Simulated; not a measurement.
YP (zincblende) at its r2SCAN geometry, run in a PAW code at 3 levels of theory. Note: simulated data, non-magnetic, for a generated structure that need not be the stable one.

The r2SCAN input:
```yaml
crystal:
  lattice:
    - [0.0, 3.144895473, 3.144895473]
    - [3.144895473, 0.0, 3.144895473]
    - [3.144895473, 3.144895473, 0.0]
  atoms:
    - { symbol: "Y", position: [0.0, 0.0, 0.0] }
    - { symbol: P, position: [0.25, 0.25, 0.25] }
kpoints:
  mp_grid: { grid: [8, 8, 8] }
  band_path:
    path:
      - [0.0, 0.0, 0.0]
      - [-0.5, -0.5, 0.0]
      - [-0.375, -0.375, 0.25]
      - [-0.375, 0.0, 0.375]
      - [0.0, 0.0, 0.5]
      - [-0.5, -0.25, 0.25]
      - [0.0, 0.5, 0.5]
    npoints: 1
hamiltonian:
  xc: r2scan
scf:
  occupations: { method: fixed }
  n_extra_bands: 4
output:
  forces: true
  stress: true
  eigenvalues: true
```

Main results, then, where recorded, the levels near the gap in eV from the Fermi energy (columns number the bands from 0), one row a point of the path (Γ, X, U, K, L, W, X):
```
Crystal: 2 atoms, lattice volume = 62.208 Å³
Symmetry: 24 space group operations
Space group: F-43m (ITA 216)
```
```
Basis set: ecut = 500 eV, 1591 PW (Γ)
k-points: 29 of 512 (time reversal used)
SCF 1 converged in 6 iterations: F = -4621.526207 eV  dr2 = 2.65e-8
Free energy (F): -4621.526207 eV
Fermi energy:    4.915079 eV
--- Stress (GPa, compression-positive) ---
       -0.022549       0.000000       0.000000
        0.000000      -0.022549       0.000000
        0.000000       0.000000      -0.022549
  P = ⅓ Tr σ = -0.0225 GPa (-0.225 kbar)
```
```tsv
band_5	band_6	band_7	band_8	band_9	band_10
-0.818	-0.818	-0.818	3.507	3.826	3.826
-1.997	0.000	0.000	1.939	3.964	4.971
-1.579	-0.606	-0.131	2.122	3.996	4.121
-1.579	-0.606	-0.131	2.122	3.996	4.121
-1.674	-0.494	-0.494	3.991	4.249	4.249
-1.255	-1.016	-0.032	1.975	3.575	4.798
-1.997	0.000	0.000	1.939	3.964	4.971
```

The r2SCAN gap is direct at X: 1.94 eV. The lowest empty level at W lies only 36 meV higher, so the place of the conduction bottom isn't settled.

Question: In the first input these blocks are replaced (the band path and keys that only write files left aside):
```yaml
crystal:
  # lattice and atoms as above
  host: atoms
kpoints:
  mp_grid: { grid: [6, 6, 6] }
hamiltonian:
  xc:
    exchange: pbe
    correlation: pbe
    exx: { coeff: inverse_dielectric }
```
What comes out?

Answer:
```
ε∞ on k-mesh 4×4×4 of a primitive cell: xx 7.0203, yy 7.0203, zz 7.0203; 3/Tr ε∞, of that cell with its empty space = 0.14244311066311902
Basis set: ecut = 420 eV, 1243 PW (Γ)
k-points: 16 of 216 (time reversal used)
SCF 1 stopped early in 3 iterations: F = -4606.593101 eV  dr2 = 3.88e-5
SCF 2 stopped early in 7 iterations: F = -4608.345946 eV  dr2 = 2.41e-7
hybrid outer 1: dexx = +2.493e-3 eV, tail = 1.62e-6 eV
SCF 3 converged in 2 iterations: F = -4608.345965 eV  dr2 = 1.22e-8
hybrid outer 2: dexx = +4.493e-8 eV, tail = 2.56e-8 eV, Δε = 5.39e-4 eV
Free energy (F): -4608.345965 eV
Fermi energy:    4.605215 eV
--- Stress (GPa, compression-positive) ---
       -0.162192       0.000000       0.000000
        0.000000      -0.162192       0.000000
        0.000000       0.000000      -0.162192
  P = ⅓ Tr σ = -0.1622 GPa (-1.622 kbar)
```
```tsv
band_5	band_6	band_7	band_8	band_9	band_10
-0.840	-0.840	-0.840	3.786	4.430	4.430
-2.109	0.000	0.000	2.441	4.433	5.571
-1.671	-0.657	-0.134	2.643	4.525	4.705
-1.671	-0.657	-0.134	2.643	4.525	4.705
-1.797	-0.505	-0.505	4.521	4.821	4.821
-1.330	-1.081	-0.045	2.493	4.138	5.352
-2.109	0.000	0.000	2.441	4.433	5.571
```
With DDH-PBE0 the gap is 2.44 eV and direct, at X. The mean stress, -0.2 GPa, is small, and the program warns that its thresholds are loose for a hybrid's stress.

Hartree-Fock. Against the first input these blocks differ (the band path and keys that only write files left aside):
```yaml
kpoints:
  mp_grid: { grid: [6, 6, 6] }
hamiltonian:
  xc: hf
```

```
Basis set: ecut = 420 eV, 1243 PW (Γ)
k-points: 16 of 216 (time reversal used)
SCF 1 stopped early in 3 iterations: F = -4537.497564 eV  dr2 = 2.51e-4
SCF 2 stopped early in 6 iterations: F = -4550.506093 eV  dr2 = 3.86e-4
hybrid outer 1: dexx = +5.727e-1 eV, tail = 2.58e-3 eV
SCF 3 stopped early in 5 iterations: F = -4550.510485 eV  dr2 = 1.24e-7
hybrid outer 2: dexx = +2.333e-4 eV, tail = 1.43e-5 eV, Δε = 4.89e-2 eV
SCF 4 converged in 3 iterations: F = -4550.510557 eV  dr2 = 3.95e-9
hybrid outer 3: dexx = +2.164e-6 eV, tail = 2.06e-7 eV, Δε = 2.35e-3 eV
SCF 5 converged in 2 iterations: F = -4550.510558 eV  dr2 = 4.23e-9
hybrid outer 4: dexx = +1.728e-8 eV, tail = 1.22e-8 eV, Δε = 3.46e-4 eV, ΔF = 3.24e-17 eV/Å
Free energy (F): -4550.510558 eV
Fermi energy:    2.686983 eV
--- Stress (GPa, compression-positive) ---
        5.638738       0.000000       0.000000
        0.000000       5.638738       0.000000
        0.000000       0.000000       5.638738
  P = ⅓ Tr σ = 5.6387 GPa (56.387 kbar)
```
```tsv
band_5	band_6	band_7	band_8	band_9	band_10
-0.801	-0.801	-0.801	9.421	11.134	11.134
-2.554	0.000	0.000	7.877	10.562	12.377
-2.000	-0.825	-0.075	8.289	10.714	11.344
-2.000	-0.825	-0.075	8.289	10.714	11.344
-2.319	-0.369	-0.369	10.757	11.413	11.413
-1.601	-1.248	-0.094	8.138	10.409	12.354
-2.554	0.000	0.000	7.877	10.562	12.377
```

Hartree-Fock gives a direct gap of 7.88 eV at X. The mean pressure is +5.6 GPa (compression positive), so Hartree-Fock would enlarge the cell's volume. The stress of a hybrid is loosely converged here.

Small level splittings and stresses of the hybrids carry the error of their coarser meshes.

Totals of different functionals can't be compared.

The runs are scalar-relativistic, without spin-orbit coupling.

Run times: 7 timed runs behind this (inputs of 2 atoms) took 3.1 to 84 s of wall time each (median 6.2 s), on 2 threads of Arm Neoverse V1. For example: PBE band structure, 3.1 s; PBE relaxation, 5.1 s; r2SCAN relaxation, 5.8 s; r2SCAN single point, 6.2 s. Launch command: `dft run input.yaml --threads 2 --pin off --max-ram 2211MiB --backend cpu --events-out ev --progress --plain --runs-dir out`. This isn't a like-for-like benchmark. The machines were shared with other jobs. The program was a development build.
